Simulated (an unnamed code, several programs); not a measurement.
Rb₃Bi built on the BiF3 prototype, relaxed with PBE in the unnamed code (plane waves, PAW): the symmetry is Fm-3m (No. 225, cubic); a = 9.154 Å in the conventional setting, 47.94 Å³ an atom. Around Rb lie 4 Rb at 3.96 Å and 4 Bi at 3.96 Å; around Rb lie 8 Rb at 3.96 Å; around Bi lie 8 Rb at 3.96 Å. The cell was then scaled with its shape and fractional coordinates held. Simulation only: spin-unpolarised, and no claim that this is the phase found in nature.

```tsv
V (Å³/atom)	E (meV/atom)
45.066	5.24
46.504	1.18
47.942	0.00
50.819	4.92
```

**Question.** Pass a cubic E = c₀ + c₁u + c₂u² + c₃u³, with u = V − 47.583 Å³, through these points.

**Answer.** c₀ = 0.04, c₁ = -0.346, c₂ = 0.635, c₃ = -0.0191 (meV and Å³).

**Question.** Where is the minimum, and what bulk modulus follows?

**Answer.** dE/du = 0 at u = +0.276, so V₀ = 47.86 Å³. B = V₀ d²E/dV² = 47.86 × (2c₂ + 6c₃u) = 47.86 × 1.237 = 59 meV/Å³, and 1 meV/Å³ is 0.16022 GPa: 9 GPa. A third-order Birch-Murnaghan fit to all five points gives 47.87 Å³ and 9 GPa.

**Question.** Predict the energy and the pressure at the withheld volume, 49.381 Å³.

**Answer.** With u = +1.798: E ≈ 1.36 meV and P = −dE/dV ≈ -0.28 GPa. The run gives 1.35 meV and, from its stress, -0.28 GPa.

Cost: 5 of the runs behind this (PBE single point; inputs of 4 atoms) needed 1.2 to 1.3 s of wall time each (median 1.3 s), on 2 threads of Arm Neoverse V1. Launch command: `dft run input.yaml --threads 2 --pin off --max-ram 2764MiB --backend cpu --events-out ev --progress --plain --runs-dir out`. The hosts were shared, and the unnamed code was a development build.
